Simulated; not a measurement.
The elements of this relaxed trial crystal are hidden behind letters.

```
lattice vectors (Å)
   3.1590    0.0000    0.0000
   0.0000    3.1590    0.0000
   0.0000    0.0000    3.1590
fractional positions
X 0.0000 0.0000 0.0000
Z 0.5000 0.5000 0.5000
```

All numbers below come from DFT PBE, scalar-relativistic, plane waves, PAW. Cutoff 420 eV, Γ-centred 18×18×18 mesh (2-atom cell), Gaussian smearing of 0.10 eV, no spin polarisation.

```
Space group                                 : Pm-3m (No. 221)
Conventional cell                           : a = 3.159 Å
Volume per atom                             : 15.76 Å³
Density                                     : 8.16 g/cm³
Formation energy                            : −2.25 eV/atom
Gap on the 18×18×18 mesh of the 2-atom cell : 0 eV (a metal)
```

Energies are uncorrected and count from the elements' standard states at the same level.

Q: X is a lanthanide and Z is a p-block element of period 2. Which elements are they?

A: X = La, Z = O, so the formula is LaO, here in the caesium chloride type. Density times volume gives a mean mass of 8.16 × 15.76/1.6605 = 77.4 u per atom, and this set has 77.5 u. Around La lie 8 O at 2.74 Å and 6 La at 3.16 Å; around O lie 8 La at 2.74 Å and 6 O at 3.16 Å. Other sets within the hints have nearly the same mass, so mass alone doesn't settle it; this one was computed.

An odd number of electrons in the primitive cell allows no gap without spin; a larger cell or a magnetic state could open one. A later test with randomly moved atoms came back to the same energy, though modes that don't fit the test's cell weren't probed.

Wall times with 2 atoms in the input, where recorded: PBE single point, 0.95 s; PBE cell relaxation (2 runs), 6 to 27 s each. They ran on one thread of Arm Neoverse V1. Launch command: `dft run input.yaml --threads 1 --pin off --max-ram 2048MiB --backend cpu --events-out ev --progress --plain --runs-dir out`. Each time covers all that its run computed. The hosts were shared, and the program was a development build.
